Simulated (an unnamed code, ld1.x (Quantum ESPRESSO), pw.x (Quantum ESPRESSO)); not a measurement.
From atom to crystal: TM potential for osmium

- Element: osmium
- Generator: ld1.x (Quantum ESPRESSO) 7.5
- Type: norm-conserving Troullier–Martins (Kleinman–Bylander form)
- Functional: PBEsol
- Relativity: scalar-relativistic
- Frozen core: [Xe] 4f14
- Valence charge: 8
- Reference configuration: 5d6 6s1.5 6p0.5
- Partial waves: 6s (bound): rc 1.80 bohr; 6p (bound): rc 2.70 bohr; 5d (bound): rc 1.60 bohr
- Local potential: all-electron potential smoothed inside 2.45 bohr (lloc = -1)
- Core correction: Bessel-smoothed model core inside 1.25 bohr

Atomic tests: cutoffs needed: 35 Ry and 70 Ry (the cutoffs (Ry, on a coarse ladder) from which the occupation-weighted sum of valence levels, in a spherical-Bessel basis at the reference potential, stays within 10 and 1 mRy of its value at 400 Ry); ghost test: ghost state, extra bound levels that the all-electron valence spectrum of the same l lacks: s at -0.45 eV; a true bound ghost makes a file unfit for plane-wave use (spherical-Bessel basis up to 400 Ry, 20 bohr box); largest excitation error: +81 meV (all-electron minus pseudo) for 5d5 6s2 6p0, out of 7 test configurations.

Crystal test: bcc Os in pw.x 7.5, no spin, 15³ k-points, Fermi–Dirac smearing 0.01 Ry, cutoffs 85/340 Ry. The reference is all-electron LAPW (unnamed code) with the same functional, mesh and smearing; V0 and B0 come from Birch–Murnaghan fits to the pressures at five volumes. Errors are pseudo minus all-electron; Δ is the rms difference of the E(V) curves that follow from these fits, minima aligned, over ±6 % about the mean V0. Mesh and smearing are coarse, so the numbers serve the comparison and aren't converged zero-temperature values; the lattice is a test structure that the element need not adopt.

| V (Å³/atom) | P all-electron (GPa) | P pseudo (GPa) |
| --- | --- | --- |
| 13.631 | 22.64 | 16.07 |
| 13.989 | 10.78 | 4.77 |
| 14.348 | 0.50 | -5.00 |
| 14.707 | -8.41 | -13.44 |
| 15.065 | -16.11 | -20.73 |

All-electron: a0 = 3.063 Å (V0 = 14.37 Å³/atom), B0 = 379.8 GPa.

Pseudopotential: mean pressure error (GPa): -5.55; a0 (Å): 3.048; a0 error (%): -0.49; B0 error (%): +1.9; Δ (meV/atom): 17.6. The largest radius (2.70 bohr) exceeds half the bond length (2.51 bohr), so the spheres overlap, which is one possible source of error among others. Note: ghost state, extra bound levels that the all-electron valence spectrum of the same l lacks: s at -0.45 eV. A true bound ghost makes a file unfit for plane-wave use. The logarithmic derivative shows an extra or strongly shifted pseudo pole above the reference energy (s near -0.03 Ry).

Q: At the middle volume, how do free energy and pressure move when the wave cutoff is lowered (ecutrho kept at four times it)?

A:

```
cutoff (Ry)  shift of F (meV/atom)  shift of P (GPa)
         38                  +44.3             -1.96
         51                  +27.2             -0.33
         68                   +3.3             -0.31
```

Input at the middle volume:

```
&control
  calculation='scf', prefix='x', pseudo_dir='./', outdir='./tmp', tstress=.true., disk_io='none'
/
&system
  ibrav=0, nat=1, ntyp=1, ecutwfc=85, ecutrho=340, nbnd=11,
  occupations='smearing', smearing='fd', degauss=0.01
/
&electrons
  conv_thr=1e-09, mixing_beta=0.4, electron_maxstep=70
/
ATOMIC_SPECIES
Os 1.0 Os.UPF
CELL_PARAMETERS angstrom
  -1.53077182 1.53077182 1.53077182
  1.53077182 -1.53077182 1.53077182
  1.53077182 1.53077182 -1.53077182
ATOMIC_POSITIONS crystal
Os 0.0000 0.0000 0.0000
K_POINTS automatic
15 15 15 0 0 0
```

```bash
pw.x < Os.scf.in > Os.scf.out
```

Lines of the output:

```
Message from routine setup:
     using ibrav=0 with symmetry is DISCOURAGED, use correct ibrav instead
     lattice parameter (alat)  =       5.0104  a.u.
     unit-cell volume          =      96.8251 (a.u.)^3
     number of electrons       =         8.00
     number of Kohn-Sham states=           11
     kinetic-energy cutoff     =      85.0000  Ry
     charge density cutoff     =     340.0000  Ry
     scf convergence threshold =      1.0E-09
     Exchange-correlation= PBESOL
     number of k points=   120  Fermi-Dirac smearing, width (Ry)=  0.0100
     iteration #  1     ecut=    85.00 Ry     beta= 0.40
     total energy              =     -66.81039928 Ry
     estimated scf accuracy    <       0.06485906 Ry
     iteration #  2     ecut=    85.00 Ry     beta= 0.40
     total energy              =     -66.81359064 Ry
     estimated scf accuracy    <       0.00546845 Ry
     iteration #  3     ecut=    85.00 Ry     beta= 0.40
     total energy              =     -66.81470466 Ry
     estimated scf accuracy    <       0.00013177 Ry
     iteration #  4     ecut=    85.00 Ry     beta= 0.40
     total energy              =     -66.81471017 Ry
     estimated scf accuracy    <       0.00001220 Ry
     iteration #  5     ecut=    85.00 Ry     beta= 0.40
     total energy              =     -66.81471252 Ry
     estimated scf accuracy    <       0.00000013 Ry
     iteration #  6     ecut=    85.00 Ry     beta= 0.40
     total energy              =     -66.81471256 Ry
     estimated scf accuracy    <          2.6E-09 Ry
     iteration #  7     ecut=    85.00 Ry     beta= 0.40
     the Fermi energy is    18.6883 ev
!    total energy              =     -66.81471256 Ry
     estimated scf accuracy    <          5.0E-10 Ry
     smearing contrib. (-TS)   =      -0.00612245 Ry
     The total energy is F=E-TS. E is the sum of the following terms:
     one-electron contribution =      17.35330266 Ry
     hartree contribution      =       0.96869060 Ry
     xc contribution           =     -44.87273423 Ry
     ewald contribution        =     -40.25784915 Ry
     convergence has been achieved in   7 iterations
          total   stress  (Ry/bohr**3)                   (kbar)     P=      -50.02
     Message from routine punch:
     Nothing written, as per user request (disk_io='none')
```

The run at the middle volume (120 k-points, 7 iterations) took about 15 s on one core of a shared host (Neoverse-V2, 192 threads, 742 GiB, load 70).
